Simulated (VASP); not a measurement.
Set up this calculation in VASP 6.6.1, as the native input.

```
Task                   : single point
Functional             : PBE
Dispersion             : D3(BJ)
Potentials or basis    : VASP PAW PBE potentials, release 64 (Sb)
Cutoff                 : 520 eV
k mesh                 : 6 × 6 × 1
Occupations            : gaussian, width 0.1 eV
Spin                   : no spin polarisation
Dipole correction      : yes
Further INCAR settings : ALGO = Normal; EDIFF = 1e-06; NBANDS = 12
```

The structure of Sb lies in POSCAR:

```
Sb
1.0
    3.1585604600      0.0000000000      0.0000000000
    0.0000000000      3.1585604600      0.0000000000
    0.0000000000      0.0000000000     18.0000000000
Sb
2
Direct
    0.0000000000      0.0000000000      0.3950000000
    0.5000000000      0.0000000000      0.6050000000
```

The cell was built by a generator and needn't be a form met in nature.

These files were run (other wordings do the same):

INCAR

```
SYSTEM = Sb
  PREC = Accurate
  ENCUT = 520
  EDIFF = 1E-6
  ISMEAR = 0
  SIGMA = 0.1
  LREAL = .FALSE.
  LASPH = .TRUE.
  NELM = 60
  ALGO = Normal
  ISIF = 2
  LWAVE = .FALSE.
  LCHARG = .FALSE.
  LDIPOL = .TRUE.
  IDIPOL = 3
  DIPOL = 0.5 0.5 0.500
  GGA = PE
  IVDW = 12
  NBANDS = 12
```

KPOINTS

```
Automatic mesh
0
G
  6 6 1
  0 0 0
```

Potentials or basis: VASP PAW PBE potentials, release 64 (Sb).

Run with:

```console
$ cat potpaw_PBE.64/Sb/POTCAR > POTCAR
$ mpirun -np 1 vasp_std > vasp.out
```

It gave:

- Largest force: 0.512 eV/Å
- Band gap on the k mesh: none (metal or under the smearing width)
- Dispersion energy per atom: -0.264 eV

Run time: 22 s on 1 thread of AMD EPYC 9R45 (Zen 5) (shared host), peak memory 0.23 GiB.
